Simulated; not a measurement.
## TiAs: the effect of functional

Crystal: TiAs.

```xyz
2
Lattice="1.8269 -2.4282 0.0000 1.8269 2.4282 0.0000 0.0000 0.0000 3.5422" Properties=species:S:1:pos:R:3 pbc="T T T"
Ti    0.0000    0.0000    0.0000
As    1.8269    0.0000    1.7711
```

The cell was built by a generator and needn't be a form met in nature.

Alike in all runs:

| Property | Result |
| --- | --- |
| Program | unnamed code |
| Task | projected density of states |
| Potentials or basis | built-in PAW |
| k mesh | 5 × 5 × 4 |
| Occupations | fermi-dirac, width 0.05 eV |
| Spin | no spin polarisation |

| functional | cutoff | pressure (GPa) |
| --- | --- | --- |
| LDA | 420 eV (not typed: the program's choice for these potentials) | ? |
| PBEsol | 420 eV (not typed: the program's choice for these potentials) | 1.2 |
| r2SCAN | 500 eV (not typed: the program's choice for these potentials) | 5.2 |
| HSE06 | 420 eV (not typed: the program's choice for these potentials) | 2.9 |
| PBE0 | 420 eV (not typed: the program's choice for these potentials) | 2.8 |

Problem. What does the run with functional LDA give?

Solution. Pressure -2.4 GPa.

Caveats: all runs use coarse meshes; the PAW data sets come from PBE, with cores solved anew for the run's functional, which leaves a small shift of forces and pressure; the density of states is complete only up to the lowest level of the last band computed; the thresholds are loose for stress (some runs).

Time and hardware: 5 timed runs behind this (inputs of 2 atoms) needed 2.3 to 49 s of wall time each (median 5.6 s), on 2 threads of AMD EPYC 7R43 (Zen 3). Launch command: `dft run input.yaml --threads 2 --pin off --max-ram 5632MiB --backend cpu --events-out ev --progress --plain --runs-dir out`. The hosts were shared with other jobs. The program was a development build.
